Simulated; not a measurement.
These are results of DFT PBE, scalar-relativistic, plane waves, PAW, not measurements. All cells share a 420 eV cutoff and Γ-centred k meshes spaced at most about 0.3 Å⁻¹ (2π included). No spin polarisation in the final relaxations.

All energies are static (0 K, no zero-point motion).

Compare these two cells of Al₂O₃, each relaxed at this level.

A. Space group R32 (No. 155), trigonal, a = 4.717 Å, c = 7.158 Å. Al has 3 O at 1.90 Å and 3 O at 2.03 Å; around O lie 2 Al at 1.90 Å and 2 Al at 2.03 Å.

B. Space group I4_1/amd (No. 141), tetragonal, a = 14.962 Å, c = 9.008 Å. Al has 3 O at 1.68–1.70 Å; O on a site of symmetry 2/m has 2 Al at 1.68 Å; around O on a site of symmetry 2 lie 2 Al at 1.70 Å.

Problem. Which is lower in energy, and by how much?

Solution. A is lower, by 176 meV/atom. A has space group R32 (No. 155), 9.2 Å³/atom and a gap of 3.37 eV on its mesh; B has space group I4_1/amd (No. 141), 50.4 Å³/atom and a gap of 3.68 eV. Counting O atoms around Al (those within 1.25 times the shortest such distance or 1.15 times the sum of covalent radii), A has Al 6 and B has Al 3. The denser one is the lower, and pressure would at first widen the difference. Both come from invented guesses. The part of the Crystallography Open Database at hand lists Al2O3 in space groups No. 1, 12, 33, 167; no cell shown has one of them.

Kohn–Sham gaps at this level usually fall short of measured ones. Cells relaxed within their symmetry can be saddle points.

Run times: of two of the runs behind this (PBE cell relaxation; inputs of 5 to 20 atoms), the shorter took 11 s of wall time and the longer 1.7 min, on one thread of AMD EPYC 9R45 (Zen 5) or Arm Neoverse V1. Launch command: `dft run input.yaml --threads 1 --pin off --max-ram 2560MiB --backend cpu --events-out ev --progress --plain --runs-dir out`. The hosts were shared, and the program was a development build.
